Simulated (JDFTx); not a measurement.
# AgPd in JDFTx: convergence with rho ratio

AgPd:

```
Ag Pd
1.0
     2.84256    0.00000    0.00000
     0.00000    2.84256    0.00000
     0.00000    0.00000    4.07453
Ag Pd
1 1
Direct
  0.50000 0.50000 0.50000
  0.00000 0.00000 0.00000
```

The cell was built by a generator and needn't be a form met in nature.

```yaml
Program: JDFTx 1.7.0 (patched build)
Task: convergence study
Functional: PBEsol
Potentials_or_basis: PseudoDojo-SR-PBEsol-0.4.1-standard with smoothed tails
Cutoff: 1116 eV
Density_cutoff: 4463 eV
k_mesh: 9 × 9 × 7
Occupations: fermi-dirac, width 0.05 eV
Spin: no spin polarisation
```

These are the settings of the first run; the series varies rho ratio, with any setting tied to it.

Hardware: 1 thread of Arm Neoverse V1, on a shared host.

| rho ratio | energy less the tightest run, at zero smearing (meV/atom) | SCF cycles | CPU time (s) | peak memory (GiB) |
| --- | --- | --- | --- | --- |
| 4 | -0.14 | 11 | 110 | 0.2 |
| 5 | 0.06 | 11 | 110 | 0.2 |
| 6 | -0.01 | 11 | 120 | 0.2 |
| 8 | 0.00 | 11 | 120 | 0.21 |
| 10 | 0.00 | 11 | 120 | 0.21 |

Against the tightest run, the energy stays within 1 meV/atom from 4 on. The tightest run that finished is the yardstick and may itself not be fully converged.
